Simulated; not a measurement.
Level of theory: DFT PBE, scalar-relativistic, plane waves, PAW. All cells share a 420 eV cutoff and Γ-centred k meshes spaced about 0.3 Å⁻¹ or finer (0.25 for metals, 2π included). No spin polarisation.

Relaxed structures of Zn₂SnO₃, with energies over the first row. Coordination counts O atoms around Sn and Zn (those within 1.25 times the shortest such distance or 1.15 times the sum of covalent radii; the shortest distance is added where it is long for a bond; a slash parts the counts of unlike sites).

```
#    form                       sites  V (Å³/atom)               coordination  ΔE (meV/atom)
1  Cmc2_1      Zn 8b; Sn 4a; O 8b, 4a         14.2                 Zn 4, Sn 3              0
2     P-3  Zn 1b, 2d, 1a; Sn 2d; O 6g         13.9  Zn 3/6/6 from 2.4 Å, Sn 3            147
```

A further structure, relaxed alike:

```
Zn Sn O
1.0
    -1.70539    1.70539    7.47024
     1.70539   -1.70539    7.47024
     1.70539    1.70539   -7.47024
Zn Sn O
2 1 3
Cartesian
  0.0000 0.0000 10.1356
  0.0000 0.0000 4.8048
  0.0000 0.0000 0.0000
  0.0000 1.7054 3.7351
  1.7054 0.0000 1.5889
  1.7054 0.0000 5.8813
```

Question: Where does it fall in the ranking, and at what energy?

Answer: It falls between rows 1 and 2, 52 meV/atom above row 1, with space group I-4m2 (No. 119) and 14.5 Å³/atom. Counting O atoms around Sn and Zn, this cell has Zn 4, Sn 4 and row 1 has Zn 4, Sn 3. Around Zn lie 4 O at 2.01–2.02 Å; around Sn lie 4 O at 2.33 Å; O on a site of symmetry -4m2 is surrounded by 4 Zn at 2.01 Å; O on a site of symmetry 2mm is surrounded by 2 Zn at 2.02 Å and 2 Sn at 2.33 Å.

Row 1 has imaginary phonons (to 31i cm⁻¹), so it is a saddle point at this level. A kick in its own cell came back all the same. Other cells relaxed within their symmetry can be saddle points.

Wall-clock times, where recorded: PBE cell relaxation (3 runs, 6 to 12 atoms), 2.6 to 7.5 min each on one thread; PBE phonon run, 59 min on 3 threads. They ran on Intel Xeon at 2.7 GHz. Launch command of the longest: `dft run input.yaml --threads 3 --pin off --max-ram 7680MiB --backend cpu --events-out ev --progress --plain --runs-dir out`. This isn't a like-for-like benchmark. The hosts were shared with other jobs. The program was a development build.
